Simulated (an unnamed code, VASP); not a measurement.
# SiS4: VASP beside the unnamed code

File INCAR:

```
SYSTEM = SiS4
PREC     = Accurate       ! precision mode
ENCUT    = 520            ! plane-wave cutoff, eV
EDIFF    = 1E-7           ! SCF threshold, eV
ISMEAR   = 0              ! smearing method
SIGMA    = 0.1            ! smearing width, eV
LREAL    = .FALSE.        ! projectors in reciprocal space
LASPH    = .TRUE.         ! aspherical terms in the spheres
NELM     = 100            ! most SCF steps
ALGO     = Normal         ! electronic algorithm
ISIF     = 2              ! what is computed and relaxed
LWAVE    = .FALSE.        ! write WAVECAR
LCHARG   = .TRUE.         ! write CHGCAR
GGA      = PE             ! functional
LELF     = .TRUE.         ! ELF
LVHAR    = .TRUE.       
NBANDS   = 22             ! bands
```

KPOINTS

```
Automatic mesh
0
G
  6 6 4
  0 0 0
```

POSCAR

```
SiS4
1.0
    4.7918613600      0.0000000000      0.0000000000
   -2.3959306800      4.1498736700      0.0000000000
    0.0000000000      0.0000000000      6.4268751500
Si S
1 4
Direct
    0.0000000000      0.0000000000      0.5000000000
    0.3333333300      0.6666666700      0.6851828500
    0.6666666700      0.3333333300      0.6851828500
    0.6666666700      0.3333333300      0.3148171500
    0.3333333300      0.6666666700      0.3148171500
```

Input for the unnamed code:

```yaml
crystal:
  lattice:
    - [4.79186136, 0.0, 0.0]
    - [-2.39593068, 4.14987367, 0.0]
    - [0.0, 0.0, 6.42687515]
  atoms:
    - { symbol: Si, position: [0.0, 0.0, 0.5] }
    - { symbol: S, position: [0.33333333, 0.66666667, 0.68518285] }
    - { symbol: S, position: [0.66666667, 0.33333333, 0.68518285] }
    - { symbol: S, position: [0.66666667, 0.33333333, 0.31481715] }
    - { symbol: S, position: [0.33333333, 0.66666667, 0.31481715] }
basis:
  ecutwfc: 420
kpoints:
  mp_grid: { grid: [6, 6, 4] }
hamiltonian:
  xc: pbe
scf:
  occupations: { method: gaussian, width: 0.1 }
  lower_state_search: "off"
output:
  forces: true
  stress: true
  eigenvalues: true
```

Alike in both runs: task single point; functional PBE; k mesh 6 × 6 × 4; occupations gaussian, width 0.1 eV; no spin polarisation.

|  | VASP | unnamed code |
| --- | --- | --- |
| version | VASP 6.6.1 | unnamed code |
| potentials or method | VASP PAW PBE potentials, release 64 (Si, S) | scalar-relativistic, plane waves, PAW |
| plane-wave cutoff (eV) | 520 | 420 |
| valence electrons in the cell | 28 | 28 |

VASP gave:

```
gap on the k mesh at the Fermi level (eV)       : none
pressure (GPa)                                  : -4.3
largest component of the traceless stress (GPa) : 9.17
rms of the force components (eV/Å)              : 1.028
```

What did the unnamed code give for the same quantities?

gap on the k mesh at the Fermi level (eV): none; pressure (GPa): -4.2; largest component of the traceless stress (GPa): 8.87; rms of the force components (eV/Å): 0.993.

Atom by atom the forces differ by 0.035 eV/Å (rms over components). A gap of «none» marks a metal or a gap that the smearing closes.

Caveats: this functional lacks dispersion, which binds the layers, so the pressure and a relaxed spacing across them are unreliable; forces of over 1 eV/Å show positions far from the minimum, so gaps and moduli don't describe the material at rest.

How long it took:

- unnamed code: 1.7 s of wall time on 1 thread of an Intel Xeon 6975P-C (Granite Rapids), started by `dft run input.yaml --threads 1 --pin off --max-ram 2560MiB --backend cpu --events-out ev --progress --plain --runs-dir out`.

Each run was timed once on a host shared with other jobs, which can slow it. A run may also have computed things that aren't shown. The unnamed code was a development build.
